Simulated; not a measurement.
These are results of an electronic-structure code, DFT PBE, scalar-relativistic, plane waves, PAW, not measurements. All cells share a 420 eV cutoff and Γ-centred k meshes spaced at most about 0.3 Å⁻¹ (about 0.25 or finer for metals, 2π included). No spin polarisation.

These are static total energies at zero pressure.

Two relaxed structures of MgTi2N3:

A.

```xyz
6
Lattice="-1.5106 1.5106 6.3599 1.5106 -1.5106 6.3599 1.5106 1.5106 -6.3599" Properties=species:S:1:pos:R:3 pbc="T T T"
Mg    0.0000    0.0000    0.0000
Ti    0.0000    0.0000    4.3082
Ti    0.0000    0.0000    8.4117
N     0.0000    0.0000   10.5552
N     0.0000    0.0000    2.1647
N     0.0000    0.0000    6.3599
```

B.

```xyz
6
Lattice="-1.5046 2.1224 4.5543 1.5046 -2.1224 4.5543 1.5046 2.1224 -4.5543" Properties=species:S:1:pos:R:3 pbc="T T T"
Mg    0.0000    0.0000    0.0000
Ti    0.0000    0.0000    6.0555
Ti    0.0000    0.0000    3.0531
N     0.0000    2.1224    2.9773
N     0.0000    2.1224    0.0000
N     1.5046    0.0000    1.5770
```

**Question.** Which placement of the atoms is lower in energy, and by how much?

**Answer.** B is lower, by 25 meV/atom. The two share one framework of sites and differ in which element sits where. A has Mg and Ti ordered on rock salt sites, space group I4/mmm (No. 139), 9.7 Å³/atom and no gap on its mesh; B has Mg and Ti ordered on rock salt sites, space group Immm (No. 71), 9.7 Å³/atom and no gap. Counting N atoms around Mg and Ti (those within 1.25 times the shortest such distance or 1.15 times the sum of covalent radii, 1.27 where that leaves under three), A and B both have Mg 6, Ti 6. In A, Mg is surrounded by 6 N at 2.14–2.16 Å and 8 Ti at 2.96 Å; Ti is surrounded by 6 N at 2.05–2.14 Å and 4 Mg at 2.96 Å; around N on a site of symmetry 4mm lie 5 Ti at 2.14 Å and 1 Mg at 2.16 Å; 1 more site not described. In B, Mg is surrounded by 6 N at 2.12–2.18 Å, 10 Ti at 3.00–3.05 Å and 2 Mg at 3.01 Å; Ti has 6 N at 2.11–2.13 Å, 7 Ti at 3.00–3.03 Å and 5 Mg at 3.00–3.05 Å; N on a site of symmetry mm2 is surrounded by 4 Ti at 2.11–2.12 Å and 2 Mg at 2.18 Å; 1 more site not described. Both come from invented guesses. The lowest form computed isn't among them: it has Mg and Ti ordered on rock salt sites, space group P-3m1 (No. 164), 9.8 Å³/atom and lies 8 meV/atom below the best shown.

The k mesh leaves some 4 meV/atom of noise in the energy of each metallic cell. A magnetic state wasn't ruled out in cells without spin, among them I4/mmm, Immm. Cells relaxed within their symmetry can be saddle points.
